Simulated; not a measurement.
Method: DFT PBE, scalar-relativistic, plane waves, PAW, and for the lanthanide a 4f-in-core norm-conserving potential. All cells share a 630 eV cutoff and Γ-centred k meshes spaced about 0.3 Å⁻¹ or finer (0.25 for metals, 2π included). No spin polarisation.

All energies are static (0 K, no zero-point motion).

Compare these two cells of DyI₃, each relaxed at this level.

A. Space group Immm (No. 71), orthorhombic, a = 4.364 Å, b = 6.049 Å, c = 14.796 Å. Around Dy lie 6 I at 3.02–3.04 Å; I on a site of symmetry mm2 is surrounded by 2 Dy at 3.04 Å; I on a site of symmetry mmm has 2 Dy at 3.02 Å.

B. Space group P4/nmm (No. 129), tetragonal, a = 8.526 Å, c = 6.030 Å. Dy is surrounded by 6 I at 3.01–3.02 Å; I on a site of symmetry 2/m is surrounded by 2 Dy at 3.01 Å; around I on a site of symmetry 4mm lie 2 Dy at 3.01–3.02 Å.

Question: Which is lower in energy, and by how much?

Answer: A is lower, by 95 meV/atom. A has space group Immm (No. 71), 48.8 Å³/atom and a gap of 2.34 eV on its mesh; B has space group P4/nmm (No. 129), 54.8 Å³/atom and a gap of 2.19 eV. Both come from trial cells of a structure search.

No dispersion correction is applied, so the spacing and binding between layers, chains or molecules are poorly described (Immm), and this can change margins and order among such cells. Spin–orbit coupling, which can matter for I, is left out. Kohn–Sham gaps at this level usually fall short of measured ones. The missing spin–orbit coupling can work the other way here. With atoms moved at random, B (by 27 meV/atom) fell into a lower structure. A had no clear such test and can be a saddle point.

The lanthanide is trivalent by construction, without f bands, f moments or other valences.

Time and hardware: of two of the runs behind this (PBE cell relaxation; inputs of 4 to 8 atoms), the shorter took 2.7 min of wall time and the longer 12 min, on one thread of Arm Neoverse V2. Launch command: `dft run input.yaml --threads 1 --pin off --max-ram 2816MiB --backend cpu --events-out ev --progress --plain --runs-dir out`. The hosts were shared with other jobs. The program was a development build.
